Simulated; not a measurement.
Structure: B2SbAs, ordered on the zincblende lattice (Pmn2_1) with 8 atoms a cell, at its r2SCAN minimum. It is orthorhombic, Pmn2_1 (No. 31); conventional cell a = 3.550 Å, b = 7.110 Å, c = 5.010 Å, 15.81 Å³ an atom. Around As lie 4 B at 2.06–2.13 Å; around B lie 3 As at 2.09–2.13 Å and 1 Sb at 2.28 Å; around Sb lie 4 B at 2.23–2.28 Å; around B lie 1 As at 2.06 Å and 3 Sb at 2.23–2.26 Å.

4 runs of a plane-wave code on this cell differ in the functional (and in the settings that go with it). Levels are in eV from each run's valence top; v1 is the last filled band, c1 the first empty one.

Run A, mean stress -1.3 GPa (compression positive):
```
point     v5     v3     v1    c1    c2    c3
    Γ  -2.39  -0.25   0.00  2.06  2.43  4.00
    X  -4.45  -4.26  -2.16  2.12  2.12  2.60
    S  -4.76  -4.15  -3.93  3.41  3.41  3.95
    Y  -3.42  -2.32  -0.17  2.52  3.25  4.29
    Z  -3.13  -1.88  -1.72  2.41  2.41  3.64
    U  -5.51  -2.09  -2.04  3.41  3.41  5.56
```

Run B, mean stress -1.2 GPa (compression positive):
```
point     v5     v3     v1    c1    c2    c3
    Γ  -2.36  -0.25   0.00  1.37  1.75  3.31
    X  -4.41  -4.21  -2.13  1.45  1.45  1.92
    S  -4.70  -4.10  -3.89  2.72  2.72  3.25
    Y  -3.37  -2.30  -0.16  1.83  2.56  3.60
    Z  -3.09  -1.86  -1.69  1.74  1.74  2.96
    U  -5.44  -2.06  -2.02  2.72  2.72  4.85
```

Run C, mean stress +1.7 GPa (compression positive):
```
point     v5     v3     v1    c1    c2    c3
    Γ  -2.15  -0.23   0.00  0.80  1.10  2.48
    X  -4.02  -3.85  -1.94  0.90  0.90  1.29
    S  -4.31  -3.77  -3.57  2.07  2.07  2.55
    Y  -3.06  -2.14  -0.15  1.18  1.88  2.78
    Z  -2.81  -1.71  -1.53  1.09  1.09  2.19
    U  -4.97  -1.88  -1.85  1.94  1.94  4.02
```

Run D, mean stress 0.0 GPa (compression positive):
```
point     v5     v3     v1    c1    c2    c3
    Γ  -2.30  -0.24   0.00  0.92  1.30  2.67
    X  -4.27  -4.08  -2.08  1.03  1.03  1.50
    S  -4.55  -3.98  -3.78  2.27  2.27  2.76
    Y  -3.26  -2.28  -0.17  1.34  2.09  3.03
    Z  -3.00  -1.83  -1.64  1.23  1.23  2.42
    U  -5.23  -2.01  -1.98  2.16  2.16  4.28
```

**Question.** Match the runs to PBE, r2SCAN, HSE06, PBE0.

**Answer.** A is PBE0, B is HSE06, C is PBE, D is r2SCAN. In order of the gap: PBE 0.72, r2SCAN 0.85, HSE06 1.30, PBE0 1.98 eV.

Spin-unpolarised throughout. Whether this structure exists isn't addressed.

No spin-orbit coupling is included; it can move band edges with weight on the heavy atoms by tenths of an eV.

The stress of a hybrid is loosely converged in these runs.

The meshes of the hybrids are coarse, so their gaps aren't converged to the digits shown.

Wall time of the runs with 8 atoms in the input: PBE band structure, 7.5 s; r2SCAN single point, 10 s; PBE relaxation, 23 s; r2SCAN relaxation, 32 s; HSE06 single point, 49 s; PBE0 single point, 53 s. They ran on 4 threads of Intel Xeon 6975P-C (Granite Rapids). Launch command: `dft run input.yaml --threads 4 --pin off --max-ram 6451MiB --backend cpu --events-out ev --progress --plain --runs-dir out`. The times give a sense of scale, and aren't a controlled comparison. The hosts were shared, and the program was a development build.
